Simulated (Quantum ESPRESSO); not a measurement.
AlCl:

```xyz
2
Lattice="0.0000 2.8486 2.8486 2.8486 0.0000 2.8486 2.8486 2.8486 0.0000" Properties=species:S:1:pos:R:3 pbc="T T T"
Al    2.8486    2.8486    2.8486
Cl    0.0000    0.0000    0.0000
```

The cell was built by a generator and needn't be a form met in nature.

| Quantity | Value |
| --- | --- |
| Program | Quantum ESPRESSO 7.5 |
| Task | phonons |
| Functional | PBE |
| Potentials or basis | PseudoDojo 0.4.1 SR PBE standard |
| Cutoff | 789 eV |
| Density cutoff | 3157 eV |
| k mesh | 6 × 6 × 6, shifted |
| Occupations | fermi-dirac, width 0.05 eV |
| Spin | no spin polarisation |
| Mixing beta | 0.5 |
| Most SCF iterations | 120 |
| SCF threshold | 4e-10 Ry |

The first run showed a gap, so the response started from a second, tighter run with fixed occupations.

Task: Where do the zone-centre optical modes lie?

Result: T1u at 109 cm⁻¹ (IR). Polar modes are given without the macroscopic field (transverse values).

Optical modes at Γ, degenerate ones joined, polar ones without the macroscopic field:
| cm⁻¹ | components | symmetry | active in | IR intensity, summed ((D/Å)²/amu) |
| --- | --- | --- | --- | --- |
| 109 | 3 | T1u | IR | 32.01 |

Caveat: the cell is more than 3 GPa from zero pressure, which shifts response properties; the gap on the mesh is small and may close between mesh points, in which case fixed occupations spoil the response.

Time and hardware: the PBE phonon run behind this took 1.9 min of wall time on one thread of Intel Xeon 6975P-C (Granite Rapids). The host was shared, so the time is rough.
